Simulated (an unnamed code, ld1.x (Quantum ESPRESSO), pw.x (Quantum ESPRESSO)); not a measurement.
# Equation-of-state test of one TM potential (rubidium (Rb))

ld1.x (Quantum ESPRESSO) 7.5 input, shortened:

```
&input
   title='Rb', zed=37., rel=1, dft='PBE', iswitch=3,
   config='[Kr] 4d-2 5s1 5p0'
 /
 &inputp
   pseudotype=2, tm=.true., lloc=-2, rcloc=2.90,
   nlcc=.true., new_core_ps=.true., rcore=3.20
 /
3
5S  1  0   1.00   0.00  5.38  5.38  0.0
5P  2  1   0.00   0.00  4.00  4.00  0.0
4D  3  2  -2.00   0.15  3.70  3.70  0.0
 &test
   configts(1)='5s1 5p0'
 /
```

Crystal test: sc Rb in pw.x 7.5, no spin, 8³ k-points, Fermi–Dirac smearing 0.01 Ry, cutoffs 50/200 Ry. The reference is all-electron LAPW (unnamed code) with the same functional, mesh and smearing; V0 and B0 come from Birch–Murnaghan fits to the pressures at five volumes. Errors are pseudo minus all-electron; Δ is the rms difference of the E(V) curves that follow from these fits, minima aligned, over ±6 % about the mean V0. Mesh and smearing are coarse, so the numbers serve the comparison and aren't converged zero-temperature values; the lattice is a test structure that the element need not adopt.

| V (Å³/atom) | P all-electron (GPa) | P pseudo (GPa) |
| --- | --- | --- |
| 94.525 | 0.12 | 0.07 |
| 97.013 | 0.05 | 0.01 |
| 99.500 | -0.00 | -0.04 |
| 101.987 | -0.05 | -0.09 |
| 104.475 | -0.09 | -0.13 |

All-electron: a0 = 4.633 Å (V0 = 99.45 Å³/atom), B0 = 2.1 GPa.

Pseudopotential: mean pressure error (GPa): -0.04; a0 (Å): 4.603; a0 error (%): -0.65; B0 error (%): +2.8; Δ (meV/atom): 0.9. The largest radius (5.38 bohr) exceeds half the bond length (4.38 bohr), so the spheres overlap, which is one possible source of error among others. This is a poor potential for the solid. The logarithmic derivative shows an extra or strongly shifted pseudo pole above the reference energy (s near 0.40 Ry).

Task: At the middle volume, how do free energy and pressure move when the wave cutoff is lowered (ecutrho kept at four times it)?

Result:

| cutoff (Ry) | shift of F (meV/atom) | shift of P (GPa) |
| --- | --- | --- |
| 22 | +0.0 | +0.00 |
| 30 | +0.0 | +0.00 |
| 40 | +0.0 | +0.00 |

The run at the middle volume (35 k-points, 5 iterations) took about 8.7 s on one core of a shared host (Neoverse-V1, 32 threads, 247 GiB, load 10).
